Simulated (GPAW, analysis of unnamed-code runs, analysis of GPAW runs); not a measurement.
# Reproducing a measured charge-transition level: Cd vacancy in CdTe (GPAW), part 2 of 4

How near does this set-up come to the measured charge-transition level? Subject: Cd vacancy in CdTe. Set-up: PBE, LCAO dzp, h 0.18, 32-site cell, PBE lattice, k: the single point 1/4 1/4 1/4 then 2x2x2 shifted, dielectric constants 7.1 and 10.2 (handbook). The model is a cell of 32 host atoms with 1 Cd taken out. The level is the Fermi energy at which two charge states have equal formation energy, after a correction for the images of the charge. An atomic-orbital basis is far cheaper than plane waves.

GPAW 26.7.0; PBE, LCAO dzp, h 0.18, 32-site cell, PBE lattice, k: the single point 1/4 1/4 1/4 then 2x2x2 shifted, dielectric constants 7.1 and 10.2 (handbook).

So far: The starting structure; Relaxation, charge −1.

### 2. Relaxation, charge −1 (continued)

Level of this step: GPAW LCAO dzp PAW DFT, PBE; relaxation of all atoms of a defect supercell (GPAW).

Step by step (22 of 25):

```tsv
step	energy less that of the first step (eV)
0	0.0000
1	-0.2238
2	-0.9232
3	-0.9452
5	-1.0004
6	-1.0273
7	-1.0405
8	-1.0498
9	-1.0645
10	-1.0859
11	-1.0998
13	-1.1115
14	-1.1137
15	-1.1160
16	-1.1180
17	-1.1188
18	-1.1190
19	-1.1194
21	-1.1201
22	-1.1202
23	-1.1203
24	-1.1205
```

The atoms that moved most (Å, the mean shift of all atoms taken out):

```tsv
atom	dx	dy	dz	length
Te18	-0.200	0.141	-0.055	0.251
Te22	0.210	-0.118	-0.048	0.246
Te21	0.113	0.053	0.166	0.208
Te27	-0.096	-0.167	0.063	0.203
Cd7	-0.178	-0.074	-0.022	0.194
Cd1	0.035	0.090	-0.163	0.189
Cd6	-0.110	0.128	-0.021	0.170
Cd9	0.045	-0.154	0.017	0.161
```

The relaxed structure:

```xyz
31
Lattice="-6.5990 6.5990 -6.5990 6.5990 6.5990 6.5990 6.5990 -6.5990 -6.5990" Properties=species:S:1:pos:R:3 pbc="T T T"
Cd    0.0602    0.0760   -0.0667
Cd    6.6571   -3.1774   -3.3305
Cd    6.5531    0.0713    0.1104
Cd    6.5610    3.2363    3.2618
Cd    3.3031   -3.2932   -6.6000
Cd    3.2304    0.0702   -3.2492
Cd    3.2174    6.5578    3.2596
Cd   -0.0576   -0.0413   -6.6793
Cd    0.0563    3.2394   -3.2462
Cd    0.0700    6.5536    0.0956
Cd    6.5650    3.4231   -3.2379
Cd   -3.3009    3.3007   -6.5986
Cd   -3.1927    6.6767   -3.3396
Cd    3.3106    3.2912   -6.5920
Cd    3.4115    6.5538   -3.2531
Te    4.9841   -4.9224   -4.9374
Te    4.9512   -1.6063   -1.6276
Te    4.8206    1.8147    1.5264
Te    4.9580    4.9649    4.9473
Te    1.6399   -1.6336   -4.9468
Te    1.7840    1.7942   -1.5221
Te    1.7973    4.8184    1.5268
Te    8.2306    1.6590   -1.6441
Te   -1.6450    1.6412   -4.9375
Te   -1.6205    4.9664   -1.6406
Te    4.9769    1.6608   -4.9158
Te    4.8103    4.8170   -1.5047
Te   -4.9272    4.9917   -4.9427
Te    1.6468    1.6563   -8.2634
Te    1.6626    4.9597   -4.9300
Te    1.6594    8.2303   -1.6544
```

The atoms nearest to the centre after the run:

```tsv
atom	distance (Å)
Te18	2.617
Te27	2.617
Te21	2.623
Te22	2.626
Cd1	4.570
Cd6	4.582
Cd13	4.584
Cd3	4.585
Cd10	4.586
Cd9	4.589
Cd8	4.597
Cd11	4.600
Cd15	4.603
Cd2	4.605
Cd7	4.610
Cd4	4.613
```

This step gave:

```yaml
total_moment: 1.000 μB
```

First to last step the energy falls by 1.120 eV; the largest move, 0.25 Å, is that of Te18. Judged within 0.08 Å, the space group went from P1 to I-43m.

### 3. Single point, charge −1

The relaxed structure is kept, and the final numbers are taken at the final level and k-points.

This step: GPAW LCAO dzp PAW DFT, PBE; single point of a defect supercell.

The input, run.py:

```python
import numpy as np
from ase.io import read, write
from ase.parallel import parprint, world
from gpaw import GPAW

atoms = read('POSCAR')
magmoms = np.zeros(len(atoms))
magmoms[[17, 26, 21, 20]] = 1 / 4
atoms.set_initial_magnetic_moments(magmoms)
calc = GPAW(mode='lcao',
            h=0.18,
            basis='dzp',
            xc='PBE',
            kpts={'size': (2, 2, 2), 'gamma': False},
            charge=-1,
            occupations={'name': 'fermi-dirac', 'width': 0.01, 'fixmagmom': True},
            nbands=147,
            convergence={'density': 1e-05, 'bands': 144},
            maxiter=150,
            symmetry={'point_group': False},
            txt='gpaw.txt')
atoms.calc = calc
energy = atoms.get_potential_energy()
forces = atoms.get_forces()
parprint(f'Energy: {energy:.6f} eV, largest force {np.linalg.norm(forces, axis=1).max():.4f} eV/A')
calc.write('gs.gpw')
write('final.xyz', atoms)
parprint('Moments:', atoms.get_magnetic_moments().round(3))
for s in range(calc.get_number_of_spins()):
    parprint('Levels (eV), spin', s, calc.get_eigenvalues(kpt=0, spin=s)[-16:].round(3))
field = calc.get_electrostatic_potential()
if world.rank == 0:
    np.save('potential.npy', field)
field = calc.get_pseudo_density()
if world.rank == 0:
    np.save('density.npy', field)
field = calc.get_pseudo_density(spin=0) - calc.get_pseudo_density(spin=1)
if world.rank == 0:
    np.save('spin.npy', field)
```

The input, POSCAR:

```
Cd Te
 1.0000000000000000
    -6.5990413770391516    6.5990413770391507   -6.5990413770391507
     6.5990413770391507    6.5990413770391507    6.5990413770391507
     6.5990413770391507   -6.5990413770391516   -6.5990413770391516
 Cd  Te 
  15  16
Direct
  0.0108065249065004  0.0103196397944931  0.0096134864710401
  0.0115954766197167  0.2636481960930852  0.7567453073374437
 -0.0029622810167574  0.5019178431771106  0.4881530310157484
[... 2 atom lines left out ...]
  0.2515083881387449  0.2500787039678248  0.4909477680004519
[... 1 atom line left out ...]
  0.5029475222792360 -0.0074973124387648  0.5017104342639367
  0.4914021279337648  0.2497096715795035  0.2502242576846633
  0.4893124963930415  0.5018546983995299 -0.0019411925563266
  0.5046902413111265  0.7567820399454319  0.7427522802106109
[... 1 atom line left out ...]
  0.7589153467692054  0.2639783607148106  0.0111312985936995
[... 4 atom lines left out ...]
  0.0218461344251617  0.5027490290549694  0.2495954875705014
[... 2 atom lines left out ...]
  0.2512740184914531  0.2711139168220715  0.2504953243287101
  0.2494047969946888  0.5012652052023004  0.0204997828124995
[... 4 atom lines left out ...]
  0.4789904001811578  0.7294462142257065  0.4784760921466893
[... 3 atom lines left out ...]
  0.7489532089004021  0.7493329193548204  0.2510834271724813
```

Launch:

```bash
OMP_NUM_THREADS=1 mpirun -n 4 gpaw python run.py > stdout
```

The program printed:

```text
__  _  _
 | _ |_)|_||  |
 |__||  | ||/\| - 26.7.0

Input parameters:
  mode=LCAO(),
  basis={'default': 'dzp'},
  charge=-1,
  convergence={'density': 1e-05, 'bands': 144},
  h=0.18,
  kpts=MonkhorstPack(size=(2, 2, 2), gamma=False),
  maxiter=150,
  nbands=147,
  occupations=Occupations(name='fermi-dirac', width=0.01, fixmagmom=True),
  symmetry=Symmetry(point_group=False),
  xc=XC(name='PBE')

                                      Te
                                  Cd

                                         Cd
                              Te
                           Cd
                                Te Te

                      Te             Te
                   Cd  Cd          Cd Cd
                            Te              Te
                         Cd              Cd
              Te              Te Te
                              Cd
                   Te               Te
                Cd               Cd  Cd
                         Te
                      Cd
                           Te  Te
                            Cd

Atoms  # Å, Bohr magnetons
|    | symbol |         x |         y |         z |    initial magnetic moments |
|----|--------|-----------|-----------|-----------|-----------------------------|
|  0 |     Cd |  0.060227 |  0.075973 | -0.066653 | ( 0.0000,  0.0000,  0.0000) |
|  1 |     Cd |  6.657100 | -3.177449 | -3.330487 | ( 0.0000,  0.0000,  0.0000) |
|  2 |     Cd |  6.553067 |  0.071286 |  0.110383 | ( 0.0000,  0.0000,  0.0000) |
|  3 |     Cd |  6.560970 |  3.236291 |  3.261777 | ( 0.0000,  0.0000,  0.0000) |
|  4 |     Cd |  3.303146 | -3.293198 | -6.599954 | ( 0.0000,  0.0000,  0.0000) |
|  5 |     Cd |  3.230350 |  0.070209 | -3.249219 | ( 0.0000,  0.0000,  0.0000) |
|  6 |     Cd |  3.217387 |  6.557794 |  3.259571 | ( 0.0000,  0.0000,  0.0000) |
|  7 |     Cd | -0.057639 | -0.041311 | -6.679254 | ( 0.0000,  0.0000,  0.0000) |
|  8 |     Cd |  0.056302 |  3.239387 | -3.246179 | ( 0.0000,  0.0000,  0.0000) |
|  9 |     Cd |  0.069957 |  6.553563 |  0.095577 | ( 0.0000,  0.0000,  0.0000) |
[...]
| 15 |     Te |  4.984051 | -4.922414 | -4.937389 | ( 0.0000,  0.0000,  0.0000) |
| 16 |     Te |  4.951174 | -1.606269 | -1.627584 | ( 0.0000,  0.0000,  0.0000) |
| 17 |     Te |  4.820589 |  1.814734 |  1.526407 | ( 0.0000,  0.0000,  0.2500) |
| 18 |     Te |  4.958026 |  4.964900 |  4.947286 | ( 0.0000,  0.0000,  0.0000) |
| 19 |     Te |  1.639916 | -1.633576 | -4.946798 | ( 0.0000,  0.0000,  0.0000) |
| 20 |     Te |  1.783953 |  1.794231 | -1.522105 | ( 0.0000,  0.0000,  0.2500) |
| 21 |     Te |  1.797316 |  4.818423 |  1.526758 | ( 0.0000,  0.0000,  0.2500) |
| 22 |     Te |  8.230573 |  1.658967 | -1.644121 | ( 0.0000,  0.0000,  0.0000) |
| 23 |     Te | -1.645026 |  1.641224 | -4.937516 | ( 0.0000,  0.0000,  0.0000) |
| 24 |     Te | -1.620488 |  4.966367 | -1.640552 | ( 0.0000,  0.0000,  0.0000) |
[...]
Unit cell  # Å
| periodic |         x |         y |         z |   lengths |     angles |
|----------|-----------|-----------|-----------|-----------|------------|
|      yes | -6.599041 |  6.599041 | -6.599041 | 11.429875 | 109.471221 |
|      yes |  6.599041 |  6.599041 |  6.599041 | 11.429875 | 109.471221 |
|      yes |  6.599041 | -6.599041 | -6.599041 | 11.429875 | 109.471221 |

Number of symmetries: 1
Symmetry operations  # r_c * U_cc + t_c -> r_c
|   | kind |            matrix            |
|---|------|------------------------------|
| 0 |  E   |  1, 0, 0,  0, 1, 0,  0, 0, 1 |

BZ-sampling:
  Number of BZ points: 8
  Number of IBZ points: 4

  Monkhorst-Pack size: [2, 2, 2]
  Monkhorst-Pack shift: [0, 0, 0]

K-points  # in reciprocal-cell coordinates
|   |                                coordinates |     weight |
|---|--------------------------------------------|------------|
| 0 | (  0.25000000,  -0.25000000,  -0.25000000) | 0.25000000 |
| 1 | (  0.25000000,  -0.25000000,   0.25000000) | 0.25000000 |
| 2 | (  0.25000000,   0.25000000,  -0.25000000) | 0.25000000 |
| 3 | (  0.25000000,   0.25000000,   0.25000000) | 0.25000000 |

basis functions: 523
Spin-components: 2 (collinear spins)
Bands:           147
Projectors:      170
Spin-degeneracy: 1
Datatype:        <class 'complex'>

Density:
  Valence electrons: 276.0
  Components: 2
  Grid points: [52 52 52]
  Charge: -1.0  # |e|

Potential:
  Grid points: [52 52 52]

species:
  Cd:
    name:    Cadmium
    Z:       48.0
    valence: 12
    core:    36
    charge:  0.0  # [|e|]
    compensation charges:
      type: gauss
      rc: 0.38  # [Å]
      lmax: 2
    cutoffs:
      filter: 2.12  # [Å]
      core: 2.62  # [Å]
    projectors
    | kind |    occ | energy [eV] | rcut [Å] |
    |------|--------|-------------|----------|
    |   5s |  2.000 |      -5.655 |    1.191 |
    |   5p |  0.000 |      -1.186 |    1.228 |
    |   4d | 10.000 |     -11.739 |    1.164 |
    |    s |        |      21.556 |    1.191 |
    |    p |        |      26.026 |    1.228 |
    |    d |        |      15.473 |    1.164 |

    LCAO basis set for Cd:
      Name: dzp
      File: <dir>
      Number of radial functions: 7
      Number of spherical harmonics: 21
        l=0, rc=8.5781 Bohr: 5s-sz confined orbital
[...]
l=1, rc=8.5781 Bohr: p-type Gaussian polarization
      Number of RI-basis functions 0

  Te:
    name:    Tellurium
    Z:       52.0
    valence: 6
    core:    46
    charge:  0.0  # [|e|]
    compensation charges:
      type: gauss
      rc: 0.36  # [Å]
      lmax: 2
    cutoffs:
      filter: 2.09  # [Å]
      core: 3.17  # [Å]
    projectors
    | kind |    occ | energy [eV] | rcut [Å] |
    |------|--------|-------------|----------|
    |   5s |  2.000 |     -15.089 |    1.180 |
    |   5p |  4.000 |      -5.955 |    1.196 |
    |    s |        |      12.123 |    1.180 |
    |    p |        |      21.256 |    1.196 |
    |    d |        |       0.000 |    1.238 |

    LCAO basis set for Te:
      Name: dzp
      File: <dir>
      Number of radial functions: 5
      Number of spherical harmonics: 13
        l=0, rc=6.2500 Bohr: 5s-sz confined orbital
        l=1, rc=8.0156 Bohr: 5p-sz confined orbital
        l=0, rc=3.5469 Bohr: 5s-dz split-valence wave
        l=1, rc=4.6875 Bohr: 5p-dz split-valence wave
        l=2, rc=8.0156 Bohr: d-type Gaussian polarization
      Number of RI-basis functions 0

Reference energy: -5239247.709988  # eV

eigensolver:
  <gpaw.new.lcao.eigensolver.LCAOEigensolver object at 0x53da21d24200>
density mixing:
  MSR1-Mixer
  Pratt-step length: 0.05
  Maximum mixing coefficient: 0.75
  Old densities: 10
  SVD Regularization: 0.005
  Good broyden scale: 1.0
  Trust region scale: 1.0
  Backstep threshold: 4.0
  History deletion threshold: 6.0
  Fourier metric: weight=20.0, sigma=0.015

occupation numbers:
  Fixed magnetic moment: 1.000
  Fermi-Dirac:
    width: 0.0100  # eV

FastPoissonSolver using
    Stencil: 8*3+1=25 point O(h^6) finite-difference Laplacian
    FFT axes: [np.int64(0), np.int64(1), np.int64(2)]
    FST axes: []

xc functional:
  name: PBE with 2 nearest neighbor stencil
interpolation: tri-quintic # 5. degree polynomial

convergence criteria:
- Maximum integral of absolute [dens]ity change: 1e-05 electrons / valence electron
- Maximum [total energy] change in last 3 cyles: 0.0005 eV / valence electron
- Maximum integral of absolute [eigenst]ate change: 4e-08 eV^2 / valence electron
maximum number of iterations: 150

SCF iterations
|iter     | |      energy | eigst |  dens |  magmom |
|---------|-|-------------|-------|-------|---------|
|iter:   1| |  -64.452208 |      c|       |  +1.0071|
|iter:   2| |  -64.066047 |      c| -1.32 |  +1.0067|
|iter:   3| |  -62.734906 |      c| -1.35 |  +1.0022|
|iter:   4| |  -62.929146 |      c| -1.75 |  +1.0008|
|iter:   5| |  -62.552440 |      c| -1.91 |  +1.0005|
|iter:   6| |  -62.552693 |      c| -2.49 |  +1.0000|
|iter:   7| |  -62.550817c|      c| -2.81 |  +1.0000|
|iter:   8| |  -62.550491c|      c| -3.14 |  +1.0000|
|iter:   9| |  -62.550516c|      c| -3.64 |  +1.0000|
|iter:  10| |  -62.550497c|      c| -3.82 |  +1.0000|
|iter:  11| |  -62.550499c|      c| -4.23 |  +1.0000|
|iter:  12| |  -62.550499c|      c| -4.65 |  +1.0000|
|iter:  13| |  -62.550500c|      c| -5.00 |  +1.0000|
|iter:  14| |  -62.550499c|      c| -5.14c|  +1.0000|

Converged in 14 steps
Energy contributions relative to reference atoms: (reference = -5239247.709988)

Energy contributions:
  Kinetic:         292.555285
  Coulomb:        -250.673171
  Zero:              1.822011
  External:          0.000000
  Xc:             -106.249904
  Entropy:          -0.009441
  Spinorbit:         0.000000
  ----------------------------
  Free energy:     -62.555220
  Extrapolated:    -62.550499

dipole moment: (-56.773993, -54.759076, 152.765717)  # |e|*Ang

Total magnetic moment: (0.000000, 0.000000, 1.000001)

Local magnetic moments
|        x |        y |        z |
|----------|----------|----------|
| 0.000000 | 0.000000 | 0.003277 |  # Cd   0
| 0.000000 | 0.000000 | 0.002944 |  # Cd   1
| 0.000000 | 0.000000 | 0.003140 |  # Cd   2
| 0.000000 | 0.000000 | 0.003227 |  # Cd   3
| 0.000000 | 0.000000 | 0.001483 |  # Cd   4
| 0.000000 | 0.000000 | 0.003246 |  # Cd   5
| 0.000000 | 0.000000 | 0.003226 |  # Cd   6
| 0.000000 | 0.000000 | 0.003256 |  # Cd   7
| 0.000000 | 0.000000 | 0.003195 |  # Cd   8
| 0.000000 | 0.000000 | 0.003147 |  # Cd   9
[...]
Fermi levels: 4.029, 2.832
Eigenvalues  # (at kpt = [0.250, -0.250, -0.250])
| band index |      eig [eV] | occ [0-1] |      eig [eV] | occ [0-1] |
|------------|---------------|-----------|---------------|-----------|
|          0 |        -7.776 |     1.000 |        -7.753 |     1.000 |
|        ... |               |           |               |           |
|        131 |         2.289 |     1.000 |         2.318 |     1.000 |
|        132 |         2.294 |     1.000 |         2.322 |     1.000 |
|        133 |         2.359 |     1.000 |         2.388 |     1.000 |
|        134 |         2.432 |     1.000 |         2.477 |     1.000 |
|        135 |         2.438 |     1.000 |         2.484 |     1.000 |
|        136 |         2.491 |     1.000 |         2.583 |     1.000 |
|        137 |         2.740 |     1.000 |         2.813 |     0.875 |
|        138 |         2.743 |     1.000 |         2.823 |     0.722 |
|        139 |         4.922 |     0.000 |         4.947 |     0.000 |
|        140 |         5.481 |     0.000 |         5.497 |     0.000 |
|        141 |         5.486 |     0.000 |         5.502 |     0.000 |
|        142 |         5.500 |     0.000 |         5.516 |     0.000 |
|        143 |         5.581 |     0.000 |         5.592 |     0.000 |
|        144 |         5.797 |     0.000 |         5.808 |     0.000 |
|        145 |         5.928 |     0.000 |         5.942 |     0.000 |
|        146 |         6.017 |     0.000 |         6.041 |     0.000 |

Gap: 2.058 eV
Transition (v -> c):
  (s=1, k=3, n=138, [0.25, 0.25, 0.25]) -> (s=0, k=2, n=139, [0.25, 0.25, -0.25])
Direct/indirect transitions are different
Direct gap: 2.087 eV
Transition at: (s=1->0, k=3, n=138, [0.25, 0.25, 0.25])

Forces  # eV/Ang
|        x |        y |        z |
|----------|----------|----------|
[...]
|  0.00743 |  0.00103 |  0.00206 |  # Te  26
| -0.01954 |  0.00672 |  0.01550 |  # Te  27
| -0.00567 | -0.00307 |  0.00440 |  # Te  28
| -0.00911 |  0.01394 |  0.01207 |  # Te  29
| -0.01169 | -0.00051 | -0.00505 |  # Te  30

# Writing to gs.gpw (mode='')
```

Numbers from this step:

| Property | Result |
| --- | --- |
| total moment | 1.000 μB |

(Part 2 of 4 ends here.)

[Logs are printed without paths, hosts, clocks, repeated set-up lines and the standing remarks that a program may print on its own settings, such as how far it seeks lower states.]

[Hosts, paths, dates, database ids (printed as entryN), source tags and the programs' standing remarks are cut or masked in the printed files.]

[For some hosts the program warned that the k-mesh of the response run may be too coarse for force constants and the static dielectric constant; such warnings are not shown here.]
